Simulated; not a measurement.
Theory: DFT PBE, scalar-relativistic, plane waves, PAW. Settings: cutoff 420 eV, Γ-centred meshes spaced at most about 0.3 Å⁻¹, and about 0.25 Å⁻¹ or finer for metals (2π included), Gaussian smearing. Collinear spin in cells that started with moments and kept them past the coarse steps, no spin elsewhere.

Each of these unrelaxed guesses is relaxed in cell and atoms within its symmetry. A guess keeps its type if space group and coordination stay and the shape of the cell changes little (axis ratios within about 15 %, angles within 6°); the volume may change.

1. Na2Hg2Se3

```cif
data_structure
_symmetry_space_group_name_H-M 'R-3m:H'
_symmetry_Int_Tables_number 166
_cell_length_a 7.6681
_cell_length_b 7.6681
_cell_length_c 10.6124
_cell_angle_alpha 90.000
_cell_angle_beta 90.000
_cell_angle_gamma 120.000
_cell_volume 540.40
loop_
_atom_site_label
_atom_site_type_symbol
_atom_site_symmetry_multiplicity
_atom_site_Wyckoff_symbol
_atom_site_fract_x
_atom_site_fract_y
_atom_site_fract_z
_atom_site_occupancy
Na1 Na 6 c 0.33333 0.66667 0.91808 1
Hg1 Hg 3 a 0.00000 0.00000 0.00000 1
Hg2 Hg 3 b 0.33333 0.66667 0.16667 1
Se1 Se 9 d 0.16667 0.33333 0.83333 1
```

2. Ge4Rh2Au3

```cif
data_structure
_symmetry_space_group_name_H-M 'P6mm'
_symmetry_Int_Tables_number 183
_cell_length_a 4.5984
_cell_length_b 4.5984
_cell_length_c 9.3339
_cell_angle_alpha 90.000
_cell_angle_beta 90.000
_cell_angle_gamma 120.000
_cell_volume 170.92
loop_
_atom_site_label
_atom_site_type_symbol
_atom_site_symmetry_multiplicity
_atom_site_Wyckoff_symbol
_atom_site_fract_x
_atom_site_fract_y
_atom_site_fract_z
_atom_site_occupancy
Ge1 Ge 1 a 0.00000 0.00000 0.29117 1
Ge2 Ge 3 c 0.50000 0.00000 0.27662 1
Rh1 Rh 1 a 0.00000 0.00000 0.55694 1
Rh2 Rh 1 a 0.00000 0.00000 0.90056 1
Au1 Au 3 c 0.50000 0.00000 0.81731 1
```

3. TaSeF

```cif
data_structure
_symmetry_space_group_name_H-M 'Imm2'
_symmetry_Int_Tables_number 44
_cell_length_a 4.9056
_cell_length_b 5.2730
_cell_length_c 5.2610
_cell_angle_alpha 90.000
_cell_angle_beta 90.000
_cell_angle_gamma 90.000
_cell_volume 136.09
loop_
_atom_site_label
_atom_site_type_symbol
_atom_site_symmetry_multiplicity
_atom_site_Wyckoff_symbol
_atom_site_fract_x
_atom_site_fract_y
_atom_site_fract_z
_atom_site_occupancy
Ta1 Ta 2 b 0.50000 0.00000 0.10515 1
Se1 Se 2 b 0.50000 0.00000 0.46535 1
F1 F 2 b 0.00000 0.50000 0.32792 1
```

4. NiPtC4N4 (collinear spin from parallel moments)

```cif
data_structure
_symmetry_space_group_name_H-M 'P-43m'
_symmetry_Int_Tables_number 215
_cell_length_a 5.8826
_cell_length_b 5.8826
_cell_length_c 5.8826
_cell_angle_alpha 90.000
_cell_angle_beta 90.000
_cell_angle_gamma 90.000
_cell_volume 203.57
loop_
_atom_site_label
_atom_site_type_symbol
_atom_site_symmetry_multiplicity
_atom_site_Wyckoff_symbol
_atom_site_fract_x
_atom_site_fract_y
_atom_site_fract_z
_atom_site_occupancy
Ni1 Ni 1 b 0.50000 0.50000 0.50000 1
Pt1 Pt 1 a 0.00000 0.00000 0.00000 1
C1 C 4 e 0.18814 0.18814 0.18814 1
N1 N 4 e 0.30297 0.30297 0.30297 1
```

5. AlNiC4N4 (collinear spin from parallel moments)

```cif
data_structure
_symmetry_space_group_name_H-M 'P-43m'
_symmetry_Int_Tables_number 215
_cell_length_a 5.8307
_cell_length_b 5.8307
_cell_length_c 5.8307
_cell_angle_alpha 90.000
_cell_angle_beta 90.000
_cell_angle_gamma 90.000
_cell_volume 198.22
loop_
_atom_site_label
_atom_site_type_symbol
_atom_site_symmetry_multiplicity
_atom_site_Wyckoff_symbol
_atom_site_fract_x
_atom_site_fract_y
_atom_site_fract_z
_atom_site_occupancy
Al1 Al 1 b 0.50000 0.50000 0.50000 1
Ni1 Ni 1 a 0.00000 0.00000 0.00000 1
C1 C 4 e 0.18982 0.18982 0.18982 1
N1 N 4 e 0.30567 0.30567 0.30567 1
```

6. CrCuC4N4 (collinear spin from parallel moments)

```cif
data_structure
_symmetry_space_group_name_H-M 'P-43m'
_symmetry_Int_Tables_number 215
_cell_length_a 5.9086
_cell_length_b 5.9086
_cell_length_c 5.9086
_cell_angle_alpha 90.000
_cell_angle_beta 90.000
_cell_angle_gamma 90.000
_cell_volume 206.28
loop_
_atom_site_label
_atom_site_type_symbol
_atom_site_symmetry_multiplicity
_atom_site_Wyckoff_symbol
_atom_site_fract_x
_atom_site_fract_y
_atom_site_fract_z
_atom_site_occupancy
Cr1 Cr 1 b 0.50000 0.50000 0.50000 1
Cu1 Cu 1 a 0.00000 0.00000 0.00000 1
C1 C 4 e 0.18732 0.18732 0.18732 1
N1 N 4 e 0.30164 0.30164 0.30164 1
```

**Question.** Which guesses survive the relaxation?

**Answer.** Guesses 4, 5 and 6 keep their type.

```
guess  kept  start group  end group  V start (Å³/atom)  V end  b/a and c/a, end over start  nearest neighbours start  nearest neighbours end
    1    no         R-3m       R-3m               25.7   28.4                   1.00, 1.44        Hg 2/8, Na 5, Se 2      Hg 2/6, Na 4, Se 4
    2    no         P6mm       P6mm               19.0   21.2                   1.00, 0.65      Au 6, Ge 6/7, Rh 1/6      Au 7, Ge 2/7, Rh 1
    3    no         Imm2       Imm2               22.7   16.4                   1.19, 2.23           F 1, Se 2, Ta 1        F 1, Se 10, Ta 1
    4   yes        P-43m      P-43m               20.4   19.9                   1.00, 1.00      C 1, N 1, Ni 4, Pt 4    C 1, N 1, Ni 4, Pt 4
    5   yes        P-43m      P-43m               19.8   18.1                   1.00, 1.00      Al 4, C 1, N 1, Ni 4    Al 4, C 1, N 1, Ni 4
    6   yes        P-43m      P-43m               20.6   19.4                   1.00, 1.00      C 1, Cr 4, Cu 4, N 1    C 1, Cr 4, Cu 4, N 1
```

Neighbours count within 15 % of an atom's shortest distance; end groups are read at 0.02 Å (0.05 Å in metals).

These runs have no spin–orbit coupling, which can matter for Au, Hg, Pt and Ta. In such compounds of Cr, Cu and Ni a zero gap at this level may well be an artefact, since no Hubbard U is applied. Another magnetic order may lie lower. Cells relaxed within their symmetry can be saddle points.

In counts of neighbours, a slash parts the counts of unlike sites.

Time and hardware: 6 of the runs behind this (PBE cell relaxation; inputs of 3 to 10 atoms) took 66 s to 8.1 min of wall time each (median 4.1 min), on one thread of various AMD EPYC and Intel Xeon processors. Launch command: `dft run input.yaml --threads 1 --pin off --max-ram 2560MiB --backend cpu --events-out ev --progress --plain --runs-dir out`. The hosts were shared with other jobs. The program was a development build.
